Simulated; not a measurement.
The calculation used an electronic-structure code, DFT PBE, scalar-relativistic, plane waves, PAW. All cells share a 420 eV cutoff and Γ-centred k meshes spaced about 0.3 Å⁻¹ or finer (0.25 for metals, 2π included). No spin polarisation.

Relaxed structures of BaHf2O4, with energies over the first row. Coordination counts O atoms around Ba and Hf (those within 1.25 times the shortest such distance or 1.15 times the sum of covalent radii, 1.27 where that leaves under three).

| # | form | sites | V (Å³/atom) | coordination | ΔE (meV/atom) |
| --- | --- | --- | --- | --- | --- |
| 1 | Cmmm | Ba 2a; Hf 4j; O 4j, 4i | 16.1 | Ba 8, Hf 5 | 0 |
| 2 | P4/mmm | Ba 1a; Hf 2h; O 4i | 18.3 | Ba 8, Hf 4 | 45 |
| 3 | Cmcm | Ba 4c; Hf 8f; O 4c, 4b, 8f | 14.1 | Ba 9, Hf 6 | 66 |
| 4 | spinel type, Fd-3m | Ba 8a; Hf 16d; O 32e | 16.0 | Ba 4, Hf 6 | 148 |

A further structure, relaxed alike:

```cif
data_structure
_symmetry_space_group_name_H-M 'P 1'
_symmetry_Int_Tables_number 1
_cell_length_a 5.4884
_cell_length_b 3.2927
_cell_length_c 6.5674
_cell_angle_alpha 90.000
_cell_angle_beta 105.805
_cell_angle_gamma 90.000
_cell_volume 114.20
loop_
_atom_site_label
_atom_site_type_symbol
_atom_site_fract_x
_atom_site_fract_y
_atom_site_fract_z
_atom_site_occupancy
Ba1 Ba 0.00000 0.50000 0.50000 1
Hf1 Hf 0.00000 0.00000 0.00000 1
Hf2 Hf 0.50000 0.50000 0.00000 1
O1 O 0.77888 0.50000 0.82561 1
O2 O 0.28051 0.00000 0.81449 1
O3 O 0.71949 0.00000 0.18551 1
O4 O 0.22112 0.50000 0.17439 1
```

**Question.** Where does it fall in the ranking, and at what energy?

**Answer.** It falls between rows 3 and 4, 124 meV/atom above row 1, with space group P2/m (No. 10) and 16.3 Å³/atom. Counting O atoms around Ba and Hf, this cell has Ba 6, Hf 6 and row 1 has Ba 8, Hf 5. Ba is surrounded by 6 O at 2.73–2.76 Å, 2 Ba at 3.29 Å and 6 Hf at 3.66–3.67 Å; Hf on its first site has 6 O at 2.18–2.21 Å, 6 Hf at 3.20–3.29 Å and 4 Ba at 3.67 Å; Hf on its second site has 6 O at 2.15–2.20 Å, 6 Hf at 3.20–3.29 Å and 2 Ba at 3.66 Å; around O on its first site lie 3 Hf at 2.15–2.18 Å and 1 Ba at 2.73 Å; 1 more site not described.

For metals, differences of a few meV/atom aren't resolved. These runs have no spin–orbit coupling, which can matter for Hf. Cells relaxed within their symmetry can be saddle points.

Wall times, where recorded: PBE cell relaxation (5 runs, 7 to 14 atoms), 1.9 to 14 min each on one thread; PBE phonon run, 7 min on 3 threads. They ran on Intel Xeon Platinum 8259CL (Skylake/Cascade Lake). Launch command of the longest: `dft run input.yaml --threads 1 --pin off --max-ram 2560MiB --backend cpu --events-out ev --progress --plain --runs-dir out`. The times give a sense of scale, and aren't a controlled comparison. The hosts were shared with other jobs. The program was a development build.
